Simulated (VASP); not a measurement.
# Bi: molecular dynamics at constant energy

Bi, R-3m (no. 166), 12 atoms in the cell. PBE, molecular dynamics; PAW potentials Bi (PBE set).

Ensemble: NVE; Starting temperature (K): 1600.

## Input

INCAR:
```
GGA = PE
PREC = Normal
ENCUT = 200
EDIFF = 1E-6
NELMIN = 4
NELM = 60
ALGO = Fast
LREAL = Auto
LASPH = T
ISMEAR = -1
SIGMA = 0.069
ISYM = 0
LWAVE = F
LCHARG = F
IBRION = 0
NSW = 60
POTIM = 4.0
TEBEG = 1600
ISIF = 2
RANDOM_SEED = 40978 0 0
MDALGO = 2
SMASS = -3
KPAR = 2
```

KPOINTS:
```
k-points
0
Gamma
  3 2 1
```

POSCAR:
```
Bi
1.0
    4.5350000000      0.0000000000      0.0000000000
    0.0000000000      7.8548504124      0.0000000000
    0.0000000000      0.0000000000     11.8140000000
Bi
12
Direct
    0.0000000000      0.0000000000      0.7660000000
    0.5000000000      0.5000000000      0.7660000000
    0.0000000000      0.3333333334      0.9006666667
    0.4999999999      0.8333333334      0.9006666667
    0.5000000000      0.1666666666      0.0993333333
    0.0000000001      0.6666666666      0.0993333333
    0.0000000000      0.0000000000      0.2340000000
    0.5000000000      0.5000000000      0.2340000000
    0.0000000000      0.3333333334      0.4326666667
    0.4999999999      0.8333333334      0.4326666667
    0.5000000000      0.1666666666      0.5673333333
    0.0000000001      0.6666666666      0.5673333333
```

Commands:
```
cat potpaw_PBE.64/Bi/POTCAR > POTCAR
mpirun -np 2 vasp_std > vasp.out
```

## Result

- Rise of the mean potential energy above the start (meV/atom): 91.9
- Mean temperature (K): 822
- Standard error of the mean temperature (K): 155.6
- Electronic steps per ionic step after the first: 5.2

Course of the run:

| Time (fs) | Temperature (K) | Potential energy less the first (meV/atom) |
|---|---|---|
| 4 | 1597 | 0.0 |
| 24 | 1469 | 15.2 |
| 40 | 1261 | 39.9 |
| 60 | 978 | 73.5 |
| 76 | 807 | 93.7 |
| 96 | 693 | 107.2 |
| 112 | 654 | 111.9 |
| 132 | 626 | 115.2 |
| 148 | 607 | 117.5 |
| 168 | 594 | 119.0 |
| 184 | 597 | 118.7 |
| 204 | 608 | 117.4 |
| 220 | 609 | 117.2 |
| 240 | 591 | 119.4 |

The mean temperature lies below the starting 1600 K, since the atoms start on their sites and part of their kinetic energy turns into potential energy.

REPORT:
```
MDALGO =   2
               SCALING =       0
                 CNEXP =     9.000   14.000
           RANDOM_SEED =             40978                0                0

   original number of atomic DOF:         33
   number of independent constraints:      0
   number of active DOF:                  33

========================================
         MD step No.       1
========================================

  Atomic velocities initialized by STEP_tb

  >Energies
                    E_tot             E_pot             E_kin               EPS                ES
   e_b>   -0.44658302E+02   -0.46929632E+02    0.22713306E+01    0.00000000E+00    0.00000000E+00

  >Temperature
               T_sim     T_inst
   tmprt>   1600.000   1597.426

  >Thermostat:
           s(n+1) sdot(n+1)      s(n)   sdot(n)        Qs
   s_b>   0.00000   0.00000   0.00000   0.00000  -3.00000

           RANDOM_SEED =             40978               72                0

[... steps left out ...]

========================================
         MD step No.      60
========================================

  >Energies
                    E_tot             E_pot             E_kin               EPS                ES
   e_b>   -0.44657191E+02   -0.45497309E+02    0.84011806E+00    0.00000000E+00    0.00000000E+00

  >Temperature
               T_sim     T_inst
   tmprt>   1600.000    590.855

  >Thermostat:
           s(n+1) sdot(n+1)      s(n)   sdot(n)        Qs
   s_b>   0.00000   0.00000   0.00000   0.00000  -3.00000

           RANDOM_SEED =             40978               72                0
```

OSZICAR:
```
N       E                     dE             d eps       ncg     rms          rms(c)
DAV:   1     0.177568057675E+03    0.17757E+03   -0.11825E+04   296   0.587E+02
DAV:   2    -0.271457219530E+02   -0.20471E+03   -0.20010E+03   374   0.130E+02
DAV:   3    -0.460166265673E+02   -0.18871E+02   -0.18446E+02   360   0.437E+01
DAV:   4    -0.469910894366E+02   -0.97446E+00   -0.97176E+00   411   0.106E+01
DAV:   5    -0.470077242092E+02   -0.16635E-01   -0.16609E-01   387   0.136E+00    0.646E+00
RMM:   6    -0.469541047339E+02    0.53619E-01   -0.28223E-02   306   0.752E-01    0.383E+00
RMM:   7    -0.469269993099E+02    0.27105E-01   -0.76013E-02   306   0.122E+00    0.226E-01
RMM:   8    -0.469294603272E+02   -0.24610E-02   -0.16085E-02   340   0.486E-01    0.116E-01
RMM:   9    -0.469297056121E+02   -0.24528E-03   -0.27345E-03   357   0.182E-01    0.839E-02
RMM:  10    -0.469296679436E+02    0.37668E-04   -0.24333E-04   322   0.561E-02    0.424E-02
RMM:  11    -0.469296252868E+02    0.42657E-04   -0.67136E-05   339   0.280E-02    0.149E-02
RMM:  12    -0.469296347273E+02   -0.94405E-05   -0.14068E-05   314   0.130E-02    0.574E-03
[... left out ...]
     59 T=   596. E= -.44657186E+02 F= -.45504689E+02 E0= -.45499073E+02  EK= 0.84750E+00 SP= 0.00E+00 SK= 0.00E+00
[... last step whole ...]
       N       E                     dE             d eps       ncg     rms          rms(c)
DAV:   1    -0.454971647733E+02    0.75233E-02   -0.57572E-03   467   0.119E+00    0.417E-03
RMM:   2    -0.454972826099E+02   -0.11784E-03   -0.12042E-03   307   0.713E-02    0.185E-03
RMM:   3    -0.454973059822E+02   -0.23372E-04   -0.22647E-04   322   0.325E-02    0.282E-03
RMM:   4    -0.454973082144E+02   -0.22322E-05   -0.28091E-05   249   0.123E-02    0.287E-03
RMM:   5    -0.454973090106E+02   -0.79615E-06   -0.81749E-06   184   0.626E-03
     60 T=   591. E= -.44657191E+02 F= -.45497309E+02 E0= -.45491961E+02  EK= 0.84012E+00 SP= 0.00E+00 SK= 0.00E+00
```

Limits: 240 fs of 12 atoms are too short for converged averages; the cell is only 4.5 Å across, so each atom moves in step with near copies of itself.

VASP 6.6.1 took 555 s on 2 cores (AMD EPYC 7R43 (Zen 3)), a shared host.
